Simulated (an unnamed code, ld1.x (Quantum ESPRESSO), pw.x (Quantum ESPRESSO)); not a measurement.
What a changed setting does to a pw.x run (sc Rb)

Potential: norm-conserving Troullier–Martins (Kleinman–Bylander form), ld1.x (Quantum ESPRESSO) 7.5, PBE; core [Kr], reference 5s1 5p0; waves: 5p (bound, empty): rc 3.85 bohr; 4d channel at 0.05 Ry: rc 3.50 bohr; 5s (bound): rc 3.75 bohr; local part: the s channel; core correction: a·sin(br)/r model core, default radius (core density twice the valence density).

The reference run (k-mesh 8³, cutoffs 50/200 Ry, Fermi–Dirac 0.01 Ry, mixing_beta 0.4, conv_thr 1e-9, no spin) gives -0.03 GPa at 99.500 Å³/atom, where all-electron LAPW gives -0.00 GPa. This run, with its own iteration cap, changes nbnd to 1, a wrong or extreme entry chosen on purpose.

```
&control
  calculation='scf', prefix='x', pseudo_dir='./', outdir='./tmp', tstress=.true., disk_io='none'
/
&system
  ibrav=0, nat=1, ntyp=1, ecutwfc=50, ecutrho=200, nbnd=1,
  occupations='smearing', smearing='fd', degauss=0.01
/
&electrons
  conv_thr=1e-09, mixing_beta=0.4, electron_maxstep=70
/
ATOMIC_SPECIES
Rb 1.0 Rb.UPF
CELL_PARAMETERS angstrom
  4.63383992 0.00000000 0.00000000
  0.00000000 4.63383992 0.00000000
  0.00000000 0.00000000 4.63383992
ATOMIC_POSITIONS crystal
Rb 0.0000 0.0000 0.0000
K_POINTS automatic
8 8 8 0 0 0
```

```bash
pw.x < Rb.scf.in > Rb.scf.out
```

Task: How does the run end?

Result: It converges in 19 iterations; the free energy moves by +1.3 meV/atom and the pressure by +0.00 GPa. The result is not a property of the crystal.

```
Message from routine setup:
     using ibrav=0 with symmetry is DISCOURAGED, use correct ibrav instead
     lattice parameter (alat)  =       8.7567  a.u.
     unit-cell volume          =     671.4593 (a.u.)^3
     number of electrons       =         1.00
     number of Kohn-Sham states=            1
     kinetic-energy cutoff     =      50.0000  Ry
     charge density cutoff     =     200.0000  Ry
     scf convergence threshold =      1.0E-09
     Exchange-correlation= PBE
     number of k points=    35  Fermi-Dirac smearing, width (Ry)=  0.0100
     iteration #  1     ecut=    50.00 Ry     beta= 0.40
     c_bands:  1 eigenvalues not converged
     c_bands:  1 eigenvalues not converged
     c_bands:  1 eigenvalues not converged
     [... 9 repeated lines left out ...]
     total energy              =      -0.85371306 Ry
     estimated scf accuracy    <       0.00060764 Ry
     iteration #  2     ecut=    50.00 Ry     beta= 0.40
     total energy              =      -0.85379044 Ry
     estimated scf accuracy    <       0.00022443 Ry
     iteration #  3     ecut=    50.00 Ry     beta= 0.40
     total energy              =      -0.85389011 Ry
     estimated scf accuracy    <       0.00000018 Ry
     [... 13 iterations left out ...]
     iteration # 17     ecut=    50.00 Ry     beta= 0.40
     [... 6 repeated lines left out ...]
     total energy              =      -0.85400341 Ry
     estimated scf accuracy    <          5.7E-09 Ry
     iteration # 18     ecut=    50.00 Ry     beta= 0.40
     [... 6 repeated lines left out ...]
     total energy              =      -0.85400343 Ry
     estimated scf accuracy    <          1.0E-09 Ry
     iteration # 19     ecut=    50.00 Ry     beta= 0.40
     [... 5 repeated lines left out ...]
     the Fermi energy is    -0.5374 ev
!    total energy              =      -0.85400344 Ry
     estimated scf accuracy    <          2.2E-10 Ry
     smearing contrib. (-TS)   =      -0.00347086 Ry
     The total energy is F=E-TS. E is the sum of the following terms:
     one-electron contribution =       0.23773624 Ry
     hartree contribution      =       0.00084313 Ry
     xc contribution           =      -0.76509704 Ry
     ewald contribution        =      -0.32401490 Ry
     convergence has been achieved in  19 iterations
          total   stress  (Ry/bohr**3)                   (kbar)     P=       -0.29
     Message from routine punch:
     Nothing written, as per user request (disk_io='none')
```

The run took about 10 s on one core of a shared host (Neoverse-V1, 64 threads, 495 GiB, load 26).
